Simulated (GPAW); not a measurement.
The system is GaF.

```xyz
2
Lattice="0.0000 2.5770 2.5770 2.5770 0.0000 2.5770 2.5770 2.5770 0.0000" Properties=species:S:1:pos:R:3 pbc="T T T"
Ga    1.2885    1.2885    1.2885
F     0.0000    0.0000    0.0000
```

The cell was built by a generator and needn't be a form met in nature.

Base run:

```yaml
Program: GPAW 26.7.0
Functional: PBEsol
Potentials_or_basis: PAW data sets generated in the run's folder for this functional
Cutoff: 800 eV
Basis: pw
k_mesh: 9 × 9 × 9
Occupations: fermi-dirac, width 0.05 eV
Spin: no spin polarisation
```

Its results: band gap on the k mesh 0.89 eV, direct; pressure 9.3 GPa.

After a change of settings the same cell gave: band gap on the k mesh 1.26 eV, direct; pressure 16.1 GPa. Which change was it?
A. functional from PBEsol to revPBE; potentials or basis from PAW data sets generated in the run's folder for this functional to the program's PAW data sets (release 1.2.1) made for this functional
B. functional from PBEsol to BLYP; band points from 100 to 60
C. functional from PBEsol to RPBE; potentials or basis from PAW data sets generated in the run's folder for this functional to the program's PAW data sets (release 1.2.1) made for this functional

B.

Caveats: the mesh misses the band edges, which the band path finds closer together; so large a pressure means that the cell lies far from this level's equilibrium, or that cutoff or potentials fall short (some runs).

Runs at the PBE level aren't shown here.

Wall-clock times with 2 atoms in the input: BLYP band structure, 24 s; RPBE band structure, 32 s; revPBE band structure, 33 s; PBEsol band structure, 36 s. They ran on one thread of Arm Neoverse V2. This isn't a like-for-like benchmark. The hosts were shared, so the times are rough.
